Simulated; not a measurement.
# O on Cu(110): change of the work function, part 2 of 4

How does O on the hollow site change the work function of Cu(110) as the layer fills?

Plane-wave DFT, PBE, built-in PAW.

So far, work function, upper face (eV): step 2 (the clean slab) 4.43.

### 3. Adsorbate added, k-mesh 4×4×1, coverage 0.111 ML

System of this step: Cu36O (O/Cu(110)). The cell holds 37 atoms: 36 Cu and 1 O. Its edges and angles: a = 10.830 Å, b = 7.658 Å, c = 22.395 Å, α = 90.0°, β = 90.0°, γ = 90.0°. Vacuum lies along c.

The clean slab as it ended is repeated in the plane and the adsorbate is set on one face; the cell's size fixes the coverage, and the k-mesh shrinks with it to keep the sampling density about even. Adsorbate and upper layers relax, since the dipole depends on the height.

input.yaml

```yaml
crystal:
  lattice:
    - [10.83, 0.0, 0.0]
    - [0.0, 7.6579664403, 0.0]
    - [0.0, 0.0, 22.3950408427]
  atoms:
    - { symbol: Cu, position: [0.1666666667, 0.1666666667, 0.4018746857] }
    - { symbol: Cu, position: [0.0, 0.0, 0.4588662201] }
    - { symbol: Cu, position: [0.1666666667, 0.1666666667, 0.5192531577] }
    - { symbol: Cu, position: [0.0, 0.0, 0.5713336686] }
    - { symbol: Cu, position: [0.1666666667, 0.5, 0.4018746857] }
    - { symbol: Cu, position: [0.0, 0.3333333333, 0.4588662201] }
    - { symbol: Cu, position: [0.1666666667, 0.5, 0.5192531577] }
    - { symbol: Cu, position: [0.0, 0.3333333333, 0.5713336686] }
    - { symbol: Cu, position: [0.1666666667, 0.8333333333, 0.4018746857] }
    - { symbol: Cu, position: [0.0, 0.6666666667, 0.4588662201] }
    - { symbol: Cu, position: [0.1666666667, 0.8333333333, 0.5192531577] }
    - { symbol: Cu, position: [0.0, 0.6666666667, 0.5713336686] }
    - { symbol: Cu, position: [0.5, 0.1666666667, 0.4018746857] }
    - { symbol: Cu, position: [0.3333333333, 0.0, 0.4588662201] }
    - { symbol: Cu, position: [0.5, 0.1666666667, 0.5192531577] }
    - { symbol: Cu, position: [0.3333333333, 0.0, 0.5713336686] }
    - { symbol: Cu, position: [0.5, 0.5, 0.4018746857] }
    - { symbol: Cu, position: [0.3333333333, 0.3333333333, 0.4588662201] }
    - { symbol: Cu, position: [0.5, 0.5, 0.5192531577] }
    - { symbol: Cu, position: [0.3333333333, 0.3333333333, 0.5713336686] }
    - { symbol: Cu, position: [0.5, 0.8333333333, 0.4018746857] }
    - { symbol: Cu, position: [0.3333333333, 0.6666666667, 0.4588662201] }
    - { symbol: Cu, position: [0.5, 0.8333333333, 0.5192531577] }
    - { symbol: Cu, position: [0.3333333333, 0.6666666667, 0.5713336686] }
    - { symbol: Cu, position: [0.8333333333, 0.1666666667, 0.4018746857] }
    - { symbol: Cu, position: [0.6666666667, 0.0, 0.4588662201] }
    - { symbol: Cu, position: [0.8333333333, 0.1666666667, 0.5192531577] }
    - { symbol: Cu, position: [0.6666666667, 0.0, 0.5713336686] }
    - { symbol: Cu, position: [0.8333333333, 0.5, 0.4018746857] }
    - { symbol: Cu, position: [0.6666666667, 0.3333333333, 0.4588662201] }
    - { symbol: Cu, position: [0.8333333333, 0.5, 0.5192531577] }
    - { symbol: Cu, position: [0.6666666667, 0.3333333333, 0.5713336686] }
    - { symbol: Cu, position: [0.8333333333, 0.8333333333, 0.4018746857] }
    - { symbol: Cu, position: [0.6666666667, 0.6666666667, 0.4588662201] }
    - { symbol: Cu, position: [0.8333333333, 0.8333333333, 0.5192531577] }
    - { symbol: Cu, position: [0.6666666667, 0.6666666667, 0.5713336686] }
    - { symbol: O, position: [0.1666666667, 0.1666666667, 0.5981253143] }
kpoints:
  mp_grid: { grid: [4, 4, 1] }
hamiltonian:
  xc: pbe
scf:
  occupations: { method: fermi_dirac, width: 0.1 }
  convergence: { dr2_threshold: 1.0e-08 }
efield:
  axis: 3
  dipole_correction: true
  ramp_position: 0.97
  ramp_width: 0.06
relax:
  f_tol: 0.02
  max_steps: 60
  constraints:
    - { sites: [0, 1, 4, 5, 8, 9, 12, 13, 16, 17, 20, 21, 24, 25, 28, 29, 32, 33] }
output:
  write_potential: true
  write_density: true
  volumetric_format: npy
```

The run is started by

```
$ dft run input.yaml --threads 4 --pin off --max-ram 16384MiB --backend cpu --events-out ev --progress --plain --runs-dir out
```

Numbers of over 12 decimals in the logs are rounded to 6 here.

What it wrote:

```text
[...]
Crystal: 37 atoms, lattice volume = 1857.350 Å³
Basis set: ecut = 420 eV, 36319 PW (Γ), exchange–correlation on 150×108×300 points (8 copies of the dense FFT grid, shifted against one another)
Bands: 414, of which v1, the nominal top of the filled ones, is band 345 counted from 1 (344 counted from 0)
Symmetry: 4 space group operations
[...]
k-points: 9 of 16
[...]
SCF iter   1: F=—  HF=-239055.737199 eV  |F-HF|=—  |Δ(HF+E_count)|=         —  Δρ=2.05e-3  dr2=2.89e-1  ethr=1.77e-3  p=-0.092 e·Å  D=-8.94e-3 V/Å  ΔV_dip=0.20 eV  dr2_dipole=1.03e-2  V_vac-E_F(+/−)=4.49/4.29 eV  ⟨swp⟩=11.1  Hψ=19376  notcnv=0  defer=120
[...]
SCF iter  14: F=-239055.736345 eV  HF=-239055.736345 eV  |F-HF|=1.06e-7  |Δ(HF+E_count)|=   2.68e-8  Δρ=3.18e-7  dr2=2.05e-9  ethr=1.45e-12  p=-0.077 e·Å  D=-7.53e-3 V/Å  ΔV_dip=0.17 eV  dr2_dipole=1.80e-10  V_vac-E_F(+/−)=4.57/4.40 eV  ⟨swp⟩=8.1  Hψ=21575  notcnv=0
SCF 1 converged in 14 iterations: F = -239055.736345 eV  dr2 = 2.05e-9
[...]
relax step   1: F+E_penalty+E_count = -239055.73634548 eV  Δ(F+E_penalty+E_count) = +0.000e0 eV  max|allowed force component| = 2.721e0 eV/Å  Δτ_max = 0.0000 Å  (14 SCF iters, accepted)
[...]
SCF iter  11: F=-239055.883837 eV  HF=-239055.883836 eV  |F-HF|=8.10e-8  |Δ(HF+E_count)|=   2.41e-7  Δρ=5.15e-7  dr2=4.54e-9  ethr=1.45e-12  p=-0.079 e·Å  D=-7.67e-3 V/Å  ΔV_dip=0.17 eV  dr2_dipole=1.95e-10  V_vac-E_F(+/−)=4.57/4.40 eV  ⟨swp⟩=8.6  Hψ=23147  notcnv=0
SCF 2 converged in 11 iterations: F = -239055.883837 eV  dr2 = 4.54e-9
[...]
relax step   2: F+E_penalty+E_count = -239055.88383653 eV  Δ(F+E_penalty+E_count) = -1.475e-1 eV  max|allowed force component| = 1.969e0 eV/Å  Δτ_max = 0.0395 Å  (11 SCF iters, accepted)
SCF iter   1: F=—  HF=-239056.369834 eV  |F-HF|=—  |Δ(HF+E_count)|=         —  Δρ=6.60e-3  dr2=4.97e-1  ethr=1.01e-3  p=-0.079 e·Å  D=-7.67e-3 V/Å  ΔV_dip=0.17 eV  dr2_dipole=7.52e-3  V_vac-E_F(+/−)=4.55/4.38 eV  ⟨swp⟩=6.9  Hψ=13539  notcnv=0  defer=149
[...]
SCF iter  13: F=-239056.163486 eV  HF=-239056.163486 eV  |F-HF|=1.22e-7  |Δ(HF+E_count)|=   1.91e-8  Δρ=4.90e-7  dr2=7.05e-9  ethr=1.45e-12  p=-0.064 e·Å  D=-6.21e-3 V/Å  ΔV_dip=0.14 eV  dr2_dipole=3.96e-10  V_vac-E_F(+/−)=4.52/4.38 eV  ⟨swp⟩=8.3  Hψ=23173  notcnv=0
SCF 3 converged in 13 iterations: F = -239056.163486 eV  dr2 = 7.05e-9
[...]
relax step   3: F+E_penalty+E_count = -239056.16348625 eV  Δ(F+E_penalty+E_count) = -2.796e-1 eV  max|allowed force component| = 5.012e-1 eV/Å  Δτ_max = 0.1995 Å  (13 SCF iters, accepted)
[...]
relax step   4: F+E_penalty+E_count = -239056.18824456 eV  Δ(F+E_penalty+E_count) = -2.476e-2 eV  max|allowed force component| = 1.837e-1 eV/Å  Δτ_max = 0.0776 Å  (12 SCF iters, accepted)
[...]
relax step   5: F+E_penalty+E_count = -239056.19325449 eV  Δ(F+E_penalty+E_count) = -5.010e-3 eV  max|allowed force component| = 3.538e-2 eV/Å  Δτ_max = 0.0283 Å  (11 SCF iters, accepted)
SCF iter   1: F=—  HF=-239056.194258 eV  |F-HF|=—  |Δ(HF+E_count)|=         —  Δρ=3.17e-4  dr2=1.06e-3  ethr=1.37e-6  p=-0.076 e·Å  D=-7.42e-3 V/Å  ΔV_dip=0.17 eV  dr2_dipole=4.18e-6  V_vac-E_F(+/−)=4.56/4.39 eV  ⟨swp⟩=5.0  Hψ=12275  notcnv=0  defer=371
[...]
SCF iter   9: F=-239056.193791 eV  HF=-239056.193791 eV  |F-HF|=2.28e-8  |Δ(HF+E_count)|=   2.21e-7  Δρ=5.95e-7  dr2=6.69e-9  ethr=1.45e-12  p=-0.076 e·Å  D=-7.36e-3 V/Å  ΔV_dip=0.16 eV  dr2_dipole=3.56e-11  V_vac-E_F(+/−)=4.56/4.39 eV  ⟨swp⟩=7.0  Hψ=23025  notcnv=0
SCF 6 converged in 9 iterations: F = -239056.193791 eV  dr2 = 6.69e-9
relax step   6: F+E_penalty+E_count = -239056.19379093 eV  Δ(F+E_penalty+E_count) = -5.364e-4 eV  max|allowed force component| = 8.161e-3 eV/Å  Δτ_max = 0.0079 Å  (9 SCF iters, accepted)
NSCF: frozen V_eff on 9 k-points
the band table was solved once a step of the walk had ended and its energy, with any forces and stress, was formed, with the checks that follow a solve (10347 applications of the Hamiltonian). They found nothing against the state; the energy, forces and stress were not computed again (output.eigenvalues in the input reference)
WARN: The output density's exchange-correlation potential varies sharply where the density is thin. Do not read a vacuum level from v_tot or v_xc, or from such a field of the output density. On a cell that repeats whose density bears no net charge and no dipole along the vacuum's axis use v_es (v_loc + v_h of the components); under efield.dipole_correction with no amplitude use v_es + v_field, which holds any externa [...]
SCF converged after 9 iterations
Free energy (F): -239056.193791 eV
[...]
Internal energy: -239055.761437 eV  (E = F + TS)
E sigma→0 (E₀):  -239055.977614 eV
Entropy (-TS):   -0.432354 eV (-11.685 meV/atom)
Fermi energy:    0.481224 eV
Dipole field:    D = -0.007358 V/Å  (p = -0.075523 e·Å, saw-weighted, corrected)
Work function:   Φ+ = 4.5564 eV   Φ− = 4.3916 eV
[...]
--- Forces (eV/Å), atoms counted from 1 ---
  atom   1  Cu     0.00000000     0.00000000     0.06258334
  atom   2  Cu    -0.22027921    -0.10131499    -0.39824323
  atom   3  Cu     0.00000000     0.00000000     0.00816135
  atom   4  Cu     0.00096228    -0.00134019    -0.00162265
  atom   5  Cu     0.00000000     0.01298105     0.25129359
  atom   6  Cu    -0.22027921     0.10131499    -0.39824323
  atom   7  Cu     0.00000000    -0.00268733     0.00112877
  atom   8  Cu     0.00096228     0.00134019    -0.00162265
  atom   9  Cu     0.00000000    -0.01298105     0.25129359
  atom  10  Cu    -0.22518069     0.00000000    -0.50874718
  atom  11  Cu     0.00000000     0.00268733     0.00112877
  atom  12  Cu    -0.00051401     0.00000000     0.00149594
  atom  13  Cu     0.02135106     0.00000000     0.45156943
  atom  14  Cu     0.22027921    -0.10131499    -0.39824323
  atom  15  Cu     0.00173040     0.00000000     0.00019151
  atom  16  Cu    -0.00096228    -0.00134019    -0.00162265
  atom  17  Cu     0.02230464     0.00569157     0.46852746
  atom  18  Cu     0.22027921     0.10131499    -0.39824323
  atom  19  Cu     0.00016205    -0.00014762    -0.00039404
  atom  20  Cu    -0.00096228     0.00134019    -0.00162265
  atom  21  Cu     0.02230464    -0.00569157     0.46852746
  atom  22  Cu     0.22518069     0.00000000    -0.50874718
  atom  23  Cu     0.00016205     0.00014762    -0.00039404
  atom  24  Cu     0.00051401     0.00000000     0.00149594
  atom  25  Cu    -0.02135106     0.00000000     0.45156943
  atom  26  Cu     0.00000000     0.00074228    -0.26468894
  atom  27  Cu    -0.00173040     0.00000000     0.00019151
  atom  28  Cu     0.00000000    -0.00053224     0.00027861
  atom  29  Cu    -0.02230464     0.00569157     0.46852746
  atom  30  Cu     0.00000000    -0.00074228    -0.26468894
  atom  31  Cu    -0.00016205    -0.00014762    -0.00039404
  atom  32  Cu     0.00000000     0.00053224     0.00027861
  atom  33  Cu    -0.02230464    -0.00569157     0.46852746
  atom  34  Cu     0.00000000     0.00000000    -0.20623753
  atom  35  Cu    -0.00016205     0.00014762    -0.00039404
  atom  36  Cu     0.00000000     0.00000000     0.00006010
  atom  37  O      0.00000000     0.00000000    -0.00275076
  max |Σ_I F_I| component: 6.98e-5 eV/Å
--- Band table (eV; the first three rows and the last of 9) ---
  k-point 0: bands = [... 341 lower, -0.3354, -0.1818, -0.0126, 0.0735, 0.6318, 0.6705, 0.7114, 0.7782, ... 65 higher]
  k-point 1: bands = [... 341 lower, -0.0705, 0.0517, 0.1161, 0.1721, 0.2050, 0.5891, 1.0782, 1.1316, ... 65 higher]
  k-point 2: bands = [... 341 lower, 0.5177, 0.5682, 0.5790, 0.5981, 0.6124, 0.6921, 0.7819, 0.9863, ... 65 higher]
  k-point 8: bands = [... 341 lower, 0.5852, 0.6148, 0.6567, 0.6908, 0.7445, 0.7575, 0.8004, 0.8679, ... 65 higher]
--- Relaxed structure (6 steps of the walk, 6 accepted, 0 SCFs on fresh bases) ---
  F+E_penalty+E_count = -239056.19379093 eV   max|allowed force component| = 8.161e-3 eV/Å
  atoms:
    - { symbol: Cu, position: [0.166667, 0.166667, 0.4018746857] }
    - { symbol: Cu, position: [1.6666659794015235e-11, 1.6666659794015235e-11, 0.458866] }
    - { symbol: Cu, position: [0.166667, 0.166667, 0.509346] }
    - { symbol: Cu, position: [0.018460, -0.00129455, 0.574827] }
    - { symbol: Cu, position: [0.166667, 0.500000, 0.4018746857] }
    - { symbol: Cu, position: [1.6666659794015235e-11, 0.333333, 0.458866] }
    - { symbol: Cu, position: [0.166667, 0.504729, 0.514486] }
    - { symbol: Cu, position: [0.018460, 0.334628, 0.574827] }
    - { symbol: Cu, position: [0.166667, 0.833333, 0.4018746857] }
    - { symbol: Cu, position: [1.6666659794015235e-11, 0.666667, 0.458866] }
    - { symbol: Cu, position: [0.166667, 0.828605, 0.514486] }
    - { symbol: Cu, position: [0.00617216, 0.666667, 0.571577] }
    - { symbol: Cu, position: [0.500000, 0.166667, 0.4018746857] }
    - { symbol: Cu, position: [0.333333, 1.6666659794015235e-11, 0.458866] }
    - { symbol: Cu, position: [0.492465, 0.166667, 0.522055] }
    - { symbol: Cu, position: [0.314873, -0.00129455, 0.574827] }
    - { symbol: Cu, position: [0.500000, 0.500000, 0.4018746857] }
    - { symbol: Cu, position: [0.333333, 0.333333, 0.458866] }
    - { symbol: Cu, position: [0.493403, 0.495734, 0.522066] }
    - { symbol: Cu, position: [0.314873, 0.334628, 0.574827] }
    - { symbol: Cu, position: [0.500000, 0.833333, 0.4018746857] }
    - { symbol: Cu, position: [0.333333, 0.666667, 0.458866] }
    - { symbol: Cu, position: [0.493403, 0.837599, 0.522066] }
    - { symbol: Cu, position: [0.327161, 0.666667, 0.571577] }
    - { symbol: Cu, position: [0.833333, 0.166667, 0.4018746857] }
    - { symbol: Cu, position: [0.666667, 1.6666659794015235e-11, 0.458866] }
    - { symbol: Cu, position: [0.840869, 0.166667, 0.522055] }
    - { symbol: Cu, position: [0.666667, 0.00089093, 0.569767] }
    - { symbol: Cu, position: [0.833333, 0.500000, 0.4018746857] }
    - { symbol: Cu, position: [0.666667, 0.333333, 0.458866] }
    - { symbol: Cu, position: [0.839930, 0.495734, 0.522066] }
    - { symbol: Cu, position: [0.666667, 0.332442, 0.569767] }
    - { symbol: Cu, position: [0.833333, 0.833333, 0.4018746857] }
    - { symbol: Cu, position: [0.666667, 0.666667, 0.458866] }
    - { symbol: Cu, position: [0.839930, 0.837599, 0.522066] }
    - { symbol: Cu, position: [0.666667, 0.666667, 0.568902] }
    - { symbol: O, position: [0.166667, 0.166667, 0.600798] }
```

Run time: 42 min. Hardware: 4 threads of Arm Neoverse V1, shared host; peak memory 13 GiB.

This run has no spin polarisation, although Cu can carry a moment.

Step by step:

| step | energy less that of the first step (eV) | largest force component (eV/Å) |
| --- | --- | --- |
| 1 | 0.0000 | 2.7205 |
| 2 | -0.1475 | 1.9686 |
| 3 | -0.4271 | 0.5012 |
| 4 | -0.4519 | 0.1837 |
| 5 | -0.4569 | 0.0354 |
| 6 | -0.4574 | 0.0082 |

Forces are held to the 4 operations that the run works with; a distortion that breaks them can't arise in this run.

The atoms that moved most (Å):

```csv
atom,dx,dy,dz,length
Cu3,0.000,0.000,-0.222,0.222
Cu16,-0.200,-0.010,0.078,0.215
Cu20,-0.200,0.010,0.078,0.215
Cu4,0.200,-0.010,0.078,0.215
Cu8,0.200,0.010,0.078,0.215
Cu11,0.000,-0.036,-0.107,0.113
Cu7,0.000,0.036,-0.107,0.113
Cu27,0.082,0.000,0.063,0.103
```

The relaxed structure:

```cif
data_structure
_symmetry_space_group_name_H-M 'P 1'
_symmetry_Int_Tables_number 1
_cell_length_a 10.8300
_cell_length_b 7.6580
_cell_length_c 22.3950
_cell_angle_alpha 90.000
_cell_angle_beta 90.000
_cell_angle_gamma 90.000
_cell_volume 1857.35
loop_
_atom_site_label
_atom_site_type_symbol
_atom_site_fract_x
_atom_site_fract_y
_atom_site_fract_z
_atom_site_occupancy
Cu1 Cu 0.16667 0.16667 0.40187 1
Cu2 Cu 0.00000 0.00000 0.45887 1
Cu3 Cu 0.16667 0.16667 0.50935 1
Cu4 Cu 0.01846 0.99871 0.57483 1
Cu5 Cu 0.16667 0.50000 0.40187 1
Cu6 Cu 0.00000 0.33333 0.45887 1
Cu7 Cu 0.16667 0.50473 0.51449 1
Cu8 Cu 0.01846 0.33463 0.57483 1
Cu9 Cu 0.16667 0.83333 0.40187 1
Cu10 Cu 0.00000 0.66667 0.45887 1
Cu11 Cu 0.16667 0.82860 0.51449 1
Cu12 Cu 0.00617 0.66667 0.57158 1
Cu13 Cu 0.50000 0.16667 0.40187 1
Cu14 Cu 0.33333 0.00000 0.45887 1
Cu15 Cu 0.49246 0.16667 0.52206 1
Cu16 Cu 0.31487 0.99871 0.57483 1
Cu17 Cu 0.50000 0.50000 0.40187 1
Cu18 Cu 0.33333 0.33333 0.45887 1
Cu19 Cu 0.49340 0.49573 0.52207 1
Cu20 Cu 0.31487 0.33463 0.57483 1
Cu21 Cu 0.50000 0.83333 0.40187 1
Cu22 Cu 0.33333 0.66667 0.45887 1
Cu23 Cu 0.49340 0.83760 0.52207 1
Cu24 Cu 0.32716 0.66667 0.57158 1
Cu25 Cu 0.83333 0.16667 0.40187 1
Cu26 Cu 0.66667 0.00000 0.45887 1
Cu27 Cu 0.84087 0.16667 0.52206 1
Cu28 Cu 0.66667 0.00089 0.56977 1
Cu29 Cu 0.83333 0.50000 0.40187 1
Cu30 Cu 0.66667 0.33333 0.45887 1
Cu31 Cu 0.83993 0.49573 0.52207 1
Cu32 Cu 0.66667 0.33244 0.56977 1
Cu33 Cu 0.83333 0.83333 0.40187 1
Cu34 Cu 0.66667 0.66667 0.45887 1
Cu35 Cu 0.83993 0.83760 0.52207 1
Cu36 Cu 0.66667 0.66667 0.56890 1
O37 O 0.16667 0.16667 0.60080 1
```

This step gave:

```
energy at zero smearing        : -239055.9776 eV
work function, upper face      : 4.556 eV
work function, lower face      : 4.392 eV
dipole along the normal        : -0.07552 e·Å
step between the vacuum levels : 0.1648 eV
```

Running mean over 1.276 Å of the planar mean; the ramp of the sawtooth is left out. The electron's electrostatic potential energy less the Fermi level by z:

```
z (Å)  electron's electrostatic potential energy less the Fermi level (eV)
    3                                                                 4.39
    4                                                                 4.39
    5                                                                 4.39
    6                                                                 4.37
    7                                                                 4.14
    8                                                                0.926
    9                                                                -7.51
   10                                                                -8.67
   11                                                                -8.21
   12                                                                -9.35
   13                                                                -7.18
   14                                                                 1.98
   15                                                                 4.39
   16                                                                 4.54
   17                                                                 4.56
   18                                                                 4.56
   19                                                                 4.56
```

The relaxation took 6 steps and lowered the energy by 0.46 eV; the largest force on the free atoms ends at 0.0082 eV/Å.

The covered face has 4.56 eV, +0.12 eV against the clean one; the bare back face has moved by -0.04 eV, a measure of how thin the slab is.

(Continued in part 3 of 4.)

[Logs are printed without paths, hosts, clocks, repeated set-up lines and the standing remarks that a program may print on its own settings, such as how far it seeks lower states.]

[Hosts, paths, dates, database ids (printed as entryN), source tags and the programs' standing remarks are cut or masked in the printed files.]

[Maps of the electrostatic potential energy from the program leave out the sawtooth potential of an applied field or a dipole correction, so their vacuum need not be flat; planar profiles and work functions include it.]
